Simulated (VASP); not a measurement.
ZnP:

```xyz
2
Lattice="3.4194 0.0000 0.0000 0.0000 3.4194 0.0000 0.0000 0.0000 3.4194" Properties=species:S:1:pos:R:3 pbc="T T T"
Zn    0.0000    0.0000    0.0000
P     1.7097    1.7097    1.7097
```

The cell was built by a generator and needn't be a form met in nature.

Base run:

```yaml
Program: VASP 6.6.1
Functional: TPSS
Potentials_or_basis: VASP PAW PBE potentials, release 64 (Zn, P)
Cutoff: 520 eV
k_mesh: 8 × 8 × 8
Occupations: fermi-dirac, width 0.05 eV
Spin: no spin polarisation
```

Its results: pressure -13.1 GPa.

Problem. After a change of settings the same cell gave: pressure -14.8 GPa. Which change was it?
A. functional from TPSS to BLYP
B. functional from TPSS to revPBE
C. functional from TPSS to LDA; potentials or basis from VASP PAW PBE potentials, release 64 (Zn, P) to VASP PAW LDA potentials, release 64 (Zn, P)
D. functional from TPSS to PBEsol

Solution. D.

Caveats: the PAW data sets were made with another functional, which shifts forces and pressure a little.

Not every run made on this cell is shown here.

Time and hardware: 12 timed runs behind this (inputs of 2 atoms) took 24 s to 2.3 min of wall time each (median 26 s), on one MPI rank of Intel Xeon Platinum 8488C (Sapphire Rapids). For example: LDA band structure, 24 s; TPSS band structure, 2.3 min. This isn't a like-for-like benchmark. The hosts were shared with other jobs.
